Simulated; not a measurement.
# linear Co chain: how converged is the conductance?

Aim: which of lead length, box width, cutoff and smearing moves the conductance, and what does each cost?

Main program and level: unnamed code; DFT PBE, plane waves, PAW; relaxation of a chain's period, in the first sound run; inputs show where later runs differ.

**1. Set-up**

The cell holds 1 atom: 1 Co. Its edges and angles: a = 7.500 Å, b = 7.500 Å, c = 2.344 Å, α = 90.0°, β = 90.0°, γ = 90.0°. Vacuum lies along a and b. The structure's axis is c.

**2. Relaxation of atoms and period**

Band widths follow the bond lengths, so the chain is relaxed first. The atoms and the third cell vector are free; the box across stays fixed as vacuum. Moments are seeded so that a magnetic state can form if it lies lower. A Fermi-Dirac smearing is set since the result may be a metal. The pressure printed is a third of the stress's trace over the whole box, vacuum included; only the stress along the axis is relaxed.

Input file input.yaml:

```yaml
crystal:
  lattice:
    - [7.5, 0.0, 0.0]
    - [0.0, 7.5, 0.0]
    - [0.0, 0.0, 2.3436]
  atoms:
    - { symbol: Co, position: [0.5, 0.5, 0.0], spin: 2.0 }
magnetization:
  spin_polarized: true
kpoints:
  mp_grid: { grid: [1, 1, 35] }
scf:
  occupations: { method: fermi_dirac, width: 0.05 }
hamiltonian:
  xc: pbe
relax:
  cell: { fix: [a, b, alpha, beta, gamma] }
  max_steps: 60
```

Command:

```
> dft run input.yaml --threads 4 --pin off --max-ram 8192MiB --backend cpu --events-out ev --progress --plain --runs-dir out
```

Numbers of over 12 decimals in the logs are rounded to 6 here.

Log:

```text
Engine: dft, x86_64-unknown-linux-gnu
Pseudopotentials: kind: paw
Pseudopotential: Co, paw, valence charge 17, recommended cutoff 420 eV (normal), Co.paw
Functional definition: PBE
  parameter kappa = 0.804
  parameter beta = 0.066725
  exchange = pbe_x(kappa = kappa, mu = beta*pi^2/3)
  correlation = pbe_c(beta = beta)
Crystal: 1 atoms, lattice volume = 131.827 Å³
Basis set: ecut = 420 eV, 2551 PW (Γ), exchange–correlation on 108×108×32 points (8 copies of the dense FFT grid, shifted against one another)
Bands: 14, of which v1, the nominal top of the filled ones, is band 9 counted from 1 (8 counted from 0)
Symmetry: 16 space group operations
Space group: P4/mmm (ITA 123), of the structure as read, at distance tolerance 5.1e-5 Å
Magnetic group: BNS 123.339 (UNI 999), of the structure as read, at distance tolerance 5.1e-5 Å
k-points: 18 of 35
Non-local potential: Co, projectors of the file, l = 0: 3, l = 1: 2, l = 2: 3, l = 3: 1
PAW form: soft (Blöchl's): semilocal exchange-correlation on the pseudo side does not see the compensation charge
PAW one-centre angular grid: Co, 590 points (default); XC on 64 Gauss nodes
Initial density: superposition of atomic densities (neutral atoms: chi_scale 0, normalization atom)
Starting moments: Σ|m| = 2 μB on 1 of 1 site
Initial wavefunctions: pseudopotential atomic-orbital guess
Functional: x = pbe(κ = 0.804, μ = 0.219515), c = pbe(β = 0.066725)
SCF iter   1: F=—  HF=-5121.957081 eV  |F-HF|=—  |Δ(HF+E_count)|=         —  Δρ=3.24e-2 (↑3.24e-2 ↓8.72e-3)  dr2=1.32e0  dr2_m=3.87e-1  M=2.321 μB ∫|m|=2.327 μB  β_m=0.30  ethr=3.10e-3  ⟨swp⟩=5.2  Hψ=2929  notcnv=0
Mixer restart at iter 1: flushing history
preconditioner: auto → LDOS  [metal: Δε(μ)=0.033 eV  Ē_g=6.197 eV  σ=0.050 eV  W_gap=0.16  n_scr=20 (ndim 8)  ℏωp=9.7 eV  f_vac=0.695  D(μ)=4.23/eV (n_scr^D=24)]
spin=Collinear: LDOS preconditioning applied to the charge; magnetization (m = ρ↑ − ρ↓) channel mixes plain (no charge-response kernel on spin).
SCF iter   2: F=—  HF=-5122.360995 eV  |F-HF|=—  |Δ(HF+E_count)|=   4.04e-1  Δρ=1.81e-2 (↑1.81e-2 ↓9.92e-3)  dr2=3.67e-1  dr2_m=2.10e-1  M=2.332 μB ∫|m|=2.344 μB  β_m=0.52  ethr=3.10e-3  ⟨swp⟩=2.4  Hψ=1142  notcnv=0  defer=7
SCF iter   3: F=—  HF=-5122.819580 eV  |F-HF|=—  |Δ(HF+E_count)|=   4.59e-1  Δρ=3.49e-3 (↑3.49e-3 ↓2.59e-3)  dr2=1.77e-2  dr2_m=8.53e-3  M=2.313 μB ∫|m|=2.341 μB  β_m=0.60  ethr=2.16e-3  ⟨swp⟩=3.0  Hψ=941  notcnv=0  defer=7
SCF iter   4: F=—  HF=-5123.197334 eV  |F-HF|=—  |Δ(HF+E_count)|=         —  Δρ=2.05e-2 (↑1.70e-3 ↓2.05e-2)  dr2=8.03e-2  dr2_m=1.29e-1  M=2.313 μB ∫|m|=2.337 μB  β_m=1.00  ethr=1.04e-4  ⟨swp⟩=2.5  Hψ=1084  notcnv=0  defer=7
Mixer restart at iter 4: flushing history
SCF iter   5: F=—  HF=-5122.993379 eV  |F-HF|=—  |Δ(HF+E_count)|=   2.04e-1  Δρ=1.18e-3 (↑8.79e-4 ↓1.18e-3)  dr2=4.09e-4  dr2_m=1.15e-3  M=2.308 μB ∫|m|=2.330 μB  β_m=0.60  ethr=2.94e-4  ⟨swp⟩=2.5  Hψ=1029  notcnv=0  defer=7
SCF iter   6: F=—  HF=-5122.994340 eV  |F-HF|=—  |Δ(HF+E_count)|=   9.61e-4  Δρ=6.57e-4 (↑6.57e-4 ↓4.28e-4)  dr2=1.35e-4  dr2_m=3.03e-4  M=2.309 μB ∫|m|=2.330 μB  β_m=0.80  ethr=2.41e-6  ⟨swp⟩=2.1  Hψ=1229  notcnv=0  defer=8
SCF iter   7: F=—  HF=-5122.994691 eV  |F-HF|=—  |Δ(HF+E_count)|=   3.51e-4  Δρ=4.65e-4 (↑2.32e-4 ↓4.65e-4)  dr2=3.06e-4  dr2_m=1.91e-5  M=2.308 μB ∫|m|=2.328 μB  β_m=0.66  ethr=7.93e-7  ⟨swp⟩=2.0  Hψ=982  notcnv=0  defer=8
SCF iter   8: F=—  HF=-5122.994620 eV  |F-HF|=—  |Δ(HF+E_count)|=   7.15e-5  Δρ=3.64e-5 (↑3.64e-5 ↓3.23e-5)  dr2=8.31e-7  dr2_m=9.32e-7  M=2.308 μB ∫|m|=2.329 μB  β_m=0.83  ethr=7.93e-7  ⟨swp⟩=2.4  Hψ=940  notcnv=0  defer=8
SCF iter   9: F=—  HF=-5122.994622 eV  |F-HF|=—  |Δ(HF+E_count)|=   1.88e-6  Δρ=3.75e-6 (↑3.61e-6 ↓3.75e-6)  dr2=1.46e-8  dr2_m=6.67e-9  M=2.309 μB ∫|m|=2.329 μB  β_m=0.79  ethr=4.89e-9  ⟨swp⟩=2.0  Hψ=925  notcnv=0  defer=8
SCF iter  10: F=-5122.994622 eV  HF=-5122.994622 eV  |F-HF|=3.35e-9  |Δ(HF+E_count)|=   2.28e-8  Δρ=2.79e-6 (↑9.44e-7 ↓2.79e-6)  dr2=5.69e-9  dr2_m=2.13e-9  M=2.309 μB ∫|m|=2.329 μB  ethr=8.59e-11  ⟨swp⟩=1.9  Hψ=1578  notcnv=0
SCF 1 converged in 10 iterations: F = -5122.994622 eV  dr2 = 5.69e-9
  greatest PAW one-centre occupation: 1.003 electrons in one spin orbital (limit 2), on the Co atom at site 0 (counted from 0), in its partial waves of l = 1
relax step   1: F+E_penalty+E_count = -5122.99462154 eV  Δ(F+E_penalty+E_count) = +0.000e0 eV  max|allowed force component| = 0.000e0 eV/Å  Δτ_max = 0.0000 Å  P = -0.761 GPa  Ω = 131.827 Å³  fix = [a, b, alpha, beta, gamma]  reactions: a -0.154, b -0.154 GPa  (10 SCF iters, dr2 threshold 1.00e-7 eV, accepted)
Crystal: 1 atoms, lattice volume = 129.398 Å³
Basis set: ecut = 420 eV, 2527 PW (Γ), exchange–correlation on 108×108×32 points (8 copies of the dense FFT grid, shifted against one another)
Initial density: handed on by an earlier stage of this run
Starting moments: Σ|m| = 2 μB on 1 of 1 site; this step starts from the density that it was given
Initial wavefunctions: those handed on with the density
iter 1 solved again at ethr=4.39e-6 eV; its pass at ethr=3.10e-3 eV (dr2=7.46e-4 eV) is discarded
SCF iter   1: F=—  HF=-5123.019897 eV  |F-HF|=—  |Δ(HF+E_count)|=         —  Δρ=7.72e-4 (↑4.27e-4 ↓7.72e-4)  dr2=9.13e-4  dr2_m=1.10e-4  M=2.307 μB ∫|m|=2.326 μB  β_m=0.65  ethr=4.39e-6  ⟨swp⟩=2.2  Hψ=3413  notcnv=0
preconditioner: auto → Resta (q_TF=auto, 1.945 Å⁻¹)  ε∞=3.5  [insulator: Δε(μ)=0.138 eV  Ē_g=6.191 eV  σ=0.050 eV  W_gap=0.59  n_scr=20 (ndim 8)  ℏωp=9.8 eV  f_vac=0.718  D(μ)=1.08/eV (n_scr^D=8)  ε∞_Penn≈3.5  vacuum switching on, ρ_ref=2.8e-3 e/Å³]
spin=Collinear: Resta preconditioning applied to the charge; magnetization (m = ρ↑ − ρ↓) channel mixes plain (no charge-response kernel on spin).
SCF iter   2: F=—  HF=-5123.019701 eV  |F-HF|=—  |Δ(HF+E_count)|=   1.96e-4  Δρ=6.20e-4 (↑6.20e-4 ↓5.15e-4)  dr2=9.63e-4  dr2_m=1.33e-5  M=2.305 μB ∫|m|=2.324 μB  β_m=0.36  ethr=4.39e-6  ⟨swp⟩=2.0  Hψ=994  notcnv=0
SCF iter   3: F=—  HF=-5123.019792 eV  |F-HF|=—  |Δ(HF+E_count)|=   9.06e-5  Δρ=1.95e-4 (↑1.54e-4 ↓1.95e-4)  dr2=1.25e-4  dr2_m=1.18e-5  M=2.305 μB ∫|m|=2.324 μB  β_m=0.64  ethr=4.39e-6  ⟨swp⟩=2.0  Hψ=704  notcnv=0
SCF iter   4: F=—  HF=-5123.020188 eV  |F-HF|=—  |Δ(HF+E_count)|=   3.96e-4  Δρ=2.13e-4 (↑2.81e-5 ↓2.13e-4)  dr2=6.21e-5  dr2_m=1.54e-5  M=2.302 μB ∫|m|=2.321 μB  β_m=0.54  ethr=7.36e-7  ⟨swp⟩=2.0  Hψ=834  notcnv=0
[...]
SCF iter   4: F=—  HF=-5123.038642 eV  |F-HF|=—  |Δ(HF+E_count)|=   2.42e-4  Δρ=3.19e-4 (↑1.16e-4 ↓3.19e-4)  dr2=1.07e-4  dr2_m=2.21e-5  M=2.229 μB ∫|m|=2.255 μB  β_m=0.78  ethr=1.04e-6  ⟨swp⟩=2.0  Hψ=976  notcnv=0
SCF iter   5: F=—  HF=-5123.038628 eV  |F-HF|=—  |Δ(HF+E_count)|=   1.44e-5  Δρ=3.70e-5 (↑1.82e-5 ↓3.70e-5)  dr2=7.56e-7  dr2_m=6.82e-7  M=2.230 μB ∫|m|=2.255 μB  β_m=0.87  ethr=6.32e-7  ⟨swp⟩=2.0  Hψ=835  notcnv=0
SCF iter   6: F=—  HF=-5123.038631 eV  |F-HF|=—  |Δ(HF+E_count)|=   3.52e-6  Δρ=5.31e-6 (↑5.31e-6 ↓5.19e-6)  dr2=4.23e-8  dr2_m=8.58e-9  M=2.229 μB ∫|m|=2.255 μB  β_m=0.94  ethr=4.45e-9  ⟨swp⟩=2.0  Hψ=1007  notcnv=0
SCF iter   7: F=-5123.038631 eV  HF=-5123.038631 eV  |F-HF|=1.96e-9  |Δ(HF+E_count)|=   4.04e-8  Δρ=2.55e-6 (↑1.39e-6 ↓2.55e-6)  dr2=6.60e-9  dr2_m=1.71e-9  M=2.229 μB ∫|m|=2.255 μB  ethr=2.49e-10  ⟨swp⟩=2.5  Hψ=1688  notcnv=0
SCF 3 converged in 7 iterations: F = -5123.038631 eV  dr2 = 6.60e-9
relax step   3: F+E_penalty+E_count = -5123.03863107 eV  Δ(F+E_penalty+E_count) = -1.832e-2 eV  max|allowed force component| = 0.000e0 eV/Å  Δτ_max = 0.0000 Å  P = +0.038 GPa  Ω = 123.994 Å³  energy of the carried Pulay correction = +7.926e-4 eV  fix = [a, b, alpha, beta, gamma]  reactions: a -0.153, b -0.153 GPa  (7 SCF iters, dr2 threshold 1.00e-7 eV, accepted)
[...]
relax step   4: F+E_penalty+E_count = -5123.03987045 eV  Δ(F+E_penalty+E_count) = -1.239e-3 eV  max|allowed force component| = 0.000e0 eV/Å  Δτ_max = 0.0000 Å  P = -0.124 GPa  Ω = 125.267 Å³  energy of the carried Pulay correction = +6.605e-4 eV  fix = [a, b, alpha, beta, gamma]  reactions: a -0.153, b -0.153 GPa  (9 SCF iters, dr2 threshold 1.00e-7 eV, accepted)
[...]
relax step   5: F+E_penalty+E_count = -5123.03992483 eV  Δ(F+E_penalty+E_count) = -5.438e-5 eV  max|allowed force component| = 0.000e0 eV/Å  Δτ_max = 0.0000 Å  P = -0.103 GPa  Ω = 125.095 Å³  energy of the carried Pulay correction = +6.782e-4 eV  fix = [a, b, alpha, beta, gamma]  reactions: a -0.153, b -0.153 GPa  (8 SCF iters, dr2 threshold 1.07e-8 eV, accepted)
Basis set: ecut = 420 eV, 2463 PW (Γ), exchange–correlation on 108×108×30 points (8 copies of the dense FFT grid, shifted against one another)
Initial wavefunctions: pseudopotential atomic-orbital guess (no wavefunctions were taken with the density)
iter 1 solved again at ethr=1.92e-7 eV; its pass at ethr=3.10e-3 eV (dr2=3.26e-5 eV) is discarded
SCF iter   1: F=—  HF=-5123.039273 eV  |F-HF|=—  |Δ(HF+E_count)|=         —  Δρ=5.70e-5 (↑4.62e-5 ↓5.70e-5)  dr2=1.39e-6  dr2_m=2.36e-7  M=2.246 μB ∫|m|=2.270 μB  β_m=0.65  ethr=1.92e-7  ⟨swp⟩=3.1  Hψ=4335  notcnv=0
preconditioner: auto → Resta (q_TF=auto, 1.956 Å⁻¹)  ε∞=3.4  [insulator: Δε(μ)=0.140 eV  Ē_g=6.382 eV  σ=0.050 eV  W_gap=0.52  n_scr=20 (ndim 8)  ℏωp=10.0 eV  f_vac=0.721  D(μ)=1.17/eV (n_scr^D=8)  ε∞_Penn≈3.4  vacuum switching on, ρ_ref=3.0e-3 e/Å³]
spin=Collinear: Resta preconditioning applied to the charge; magnetization (m = ρ↑ − ρ↓) channel mixes plain (no charge-response kernel on spin).
SCF iter   2: F=—  HF=-5123.039272 eV  |F-HF|=—  |Δ(HF+E_count)|=   1.30e-6  Δρ=1.98e-5 (↑1.41e-5 ↓1.98e-5)  dr2=2.96e-7  dr2_m=2.49e-8  M=2.246 μB ∫|m|=2.270 μB  β_m=0.63  ethr=8.16e-9  ⟨swp⟩=2.8  Hψ=837  notcnv=0
SCF iter   3: F=—  HF=-5123.039272 eV  |F-HF|=—  |Δ(HF+E_count)|=   3.60e-8  Δρ=1.32e-5 (↑1.22e-5 ↓1.32e-5)  dr2=3.62e-7  dr2_m=9.02e-10  M=2.246 μB ∫|m|=2.270 μB  β_m=0.49  ethr=1.74e-9  ⟨swp⟩=2.3  Hψ=743  notcnv=0
SCF iter   4: F=—  HF=-5123.039272 eV  |F-HF|=—  |Δ(HF+E_count)|=   3.69e-8  Δρ=4.45e-6 (↑7.72e-7 ↓4.45e-6)  dr2=1.47e-8  dr2_m=6.59e-9  M=2.246 μB ∫|m|=2.270 μB  β_m=0.75  ethr=1.74e-9  ⟨swp⟩=2.3  Hψ=755  notcnv=0
SCF iter   5: F=—  HF=-5123.039272 eV  |F-HF|=—  |Δ(HF+E_count)|=   5.11e-8  Δρ=2.62e-6 (↑2.62e-6 ↓1.62e-6)  dr2=1.06e-8  dr2_m=5.60e-10  M=2.246 μB ∫|m|=2.269 μB  β_m=0.87  ethr=8.66e-11  ⟨swp⟩=2.0  Hψ=825  notcnv=0
SCF iter   6: F=—  HF=-5123.039272 eV  |F-HF|=—  |Δ(HF+E_count)|=  3.53e-10  Δρ=7.50e-7 (↑7.50e-7 ↓2.88e-7)  dr2=3.88e-10  dr2_m=1.53e-10  M=2.246 μB ∫|m|=2.269 μB  β_m=0.94  ethr=6.25e-11  ⟨swp⟩=2.0  Hψ=659  notcnv=0
SCF iter   7: F=—  HF=-5123.039272 eV  |F-HF|=—  |Δ(HF+E_count)|=   6.38e-9  Δρ=1.89e-7 (↑9.87e-8 ↓1.89e-7)  dr2=2.36e-11  dr2_m=2.13e-11  M=2.246 μB ∫|m|=2.269 μB  β_m=0.97  ethr=2.28e-12  ⟨swp⟩=2.0  Hψ=812  notcnv=0
SCF iter   8: F=—  HF=-5123.039272 eV  |F-HF|=—  |Δ(HF+E_count)|=  1.56e-10  Δρ=6.57e-8 (↑2.08e-8 ↓6.57e-8)  dr2=4.68e-12  dr2_m=1.75e-12  M=2.246 μB ∫|m|=2.269 μB  β_m=0.98  ethr=1.00e-12  ⟨swp⟩=2.0  Hψ=638  notcnv=0
SCF iter   9: F=-5123.039272 eV  HF=-5123.039272 eV  |F-HF|=6.37e-12  |Δ(HF+E_count)|=  1.46e-11  Δρ=4.96e-8 (↑1.21e-8 ↓4.96e-8)  dr2=3.18e-12  dr2_m=5.87e-13  M=2.246 μB ∫|m|=2.269 μB  ethr=1.00e-12  ⟨swp⟩=4.1  Hψ=1913  notcnv=0
SCF 6 converged in 9 iterations: F = -5123.039272 eV  dr2 = 3.18e-12
relax step   6: F+E_penalty+E_count = -5123.03927201 eV  Δ(F+E_penalty+E_count) = +6.528e-4 eV  max|allowed force component| = 0.000e0 eV/Å  Δτ_max = 0.0000 Å  P = -0.103 GPa  Ω = 125.095 Å³  fix = [a, b, alpha, beta, gamma]  reactions: a -0.153, b -0.153 GPa  stress off target by 3.32e-3 GPa on what of the cell is left free  SCF on the basis re-selected at this cell (its energy is not comparable with the rows above)  (9 SCF iters)
basis re-selected at this cell: Δ(F+E_penalty+E_count) = +6.528e-4 eV, ΔP = +0.000 GPa vs the last step (what re-selecting the basis moved, of the pressure what is left beyond the Pulay correction that the steps carried, after the strain that the cell walked since its last selection, with what the two solves' SCF thresholds leave and, on support functions, any second-order correction that the steps lacked; it is no measure of the basis error at this ecutwfc). The dense FFT grid was sized anew with the basis: this SCF ran on 54×54×15 points, the steps before it on 54×54×16, so part of this shift can come from that change (see relax.cell in the input reference). [rest of the remark cut]
SCF converged after 9 iterations
Magnetization: 2.2457 μB (9.6228 up, 7.3772 down)
Absolute magnetization: 2.2694 μB (∫|ρ↑−ρ↓|, with the PAW one-centre terms)
Spin contamination: 0.0126 ħ² per cell (⟨S²⟩ above its minimum at these occupations)
Per-site moments (μB) at R_I (Å): [(2.062752, 0.917367)]
Free energy (F): -5123.039272 eV
Harris-Foulkes:  -5123.039272 eV  (|F-HF|=6.37e-12)
Internal energy: -5123.029349 eV  (E = F + TS)
E sigma→0 (E₀):  -5123.034311 eV
Entropy (-TS):   -0.009923 eV (-9.923 meV/atom)
Fermi energy:    -2.358062 eV
--- Per-component energies (eV) ---
  E_band       = -593.996406
  E_kinetic    = 450.531634
  E_local      = -7124.904629  (includes V_loc(G=0)·N_el)
  E_nonlocal   = 464.940795
  E_hartree    = 3158.656276
  E_xc         = -154.341065
  E_vxc        = -198.677172  (∫ρ·V_xc dr)
  E_paw        = -1523.393280  (= ΣΔE_a)
  E_vpaw       = -503.199484  (= ΣTr[D̂ρ^β])
  E_aug_tail   = 0.000082  (compensation charges beyond the density's cutoff)
  E_ewald      = -394.519162
  E_smearing   = -0.009923  (= −TS)
  E_closure    = 0.000000  (closes the sum)
  Σ components = -5123.039272   (vs F -5123.039272, Δ=0.00e0)
--- Forces (eV/Å), atoms counted from 1 ---
  atom   1  Co     0.00000000     0.00000000     0.00000000
  max |Σ_I F_I| component: 4.04e-28 eV/Å
--- Stress (GPa, compression-positive) ---
       -0.152681       0.000000       0.000000
        0.000000      -0.152681       0.000000
        0.000000       0.000000      -0.003323
  P = ⅓ Tr σ = -0.1029 GPa (-1.029 kbar)
--- Relaxed structure (5 steps of the walk, 5 accepted, 1 SCFs on fresh bases) ---
  F+E_penalty+E_count = -5123.03927201 eV   max|allowed force component| = 0.000e0 eV/Å   (the final SCF, on the basis selected at the relaxed cell)
  cell:  # Å, volume = 125.0955 Å³
    - [7.5, 0.0, 0.0]
    - [0.0, 7.5, 0.0]
    - [0.0, 0.0, 2.223919]
  atoms:
    - { symbol: Co, position: [0.5, 0.5, 0.0] }
```

Elapsed: 4 s, on 4 threads of Intel Xeon 6975P-C (Granite Rapids), shared host; peak memory 0.46 GiB; 13 s of CPU time.

Relaxation path:

```
step  energy less that of the first step (eV)  largest force component (eV/Å)  pressure (GPa)  volume (Å³)
   1                                   0.0000                          0.0000           -0.76       131.83
   2                                  -0.0257                          0.0000           -0.56       129.40
   3                                  -0.0440                          0.0000            0.04       123.99
   4                                  -0.0452                          0.0000           -0.12       125.27
   5                                  -0.0453                          0.0000           -0.10       125.10
  6*                                  -0.0446                          0.0000           -0.10       125.10
```

Relaxation steps marked * repeat the geometry before them on a plane-wave basis chosen anew for their cell, so energy and pressure can jump there.

```csv
cell as run,before,after,change
c (Å),2.344,2.224,-5.1 %
```

The relaxed structure:

```xyz
1
Lattice="7.5000 0.0000 0.0000 0.0000 7.5000 0.0000 0.0000 0.0000 2.2239" Properties=species:S:1:pos:R:3
Co    3.7500    3.7500    0.0000
```

This step gave:

```
energy at zero smearing    : -5123.0343 eV
total moment               : 2.246 μB
absolute moment            : 2.269 μB
cell length along the wire : 2.224 Å
```

Site moment by atom:

```csv
atom,site moment (μB)
Co1,2.06
```

The cell's length comes to 2.224 Å with an absolute moment of 2.27 μB a cell.

[end of part 1 of 5]

[Logs are printed without paths, hosts, clocks, repeated set-up lines and the standing remarks that a program may print on its own settings, such as how far it seeks lower states.]

[Hosts, paths, dates, database ids (printed as entryN), source tags and the programs' standing remarks are cut or masked in the printed files.]
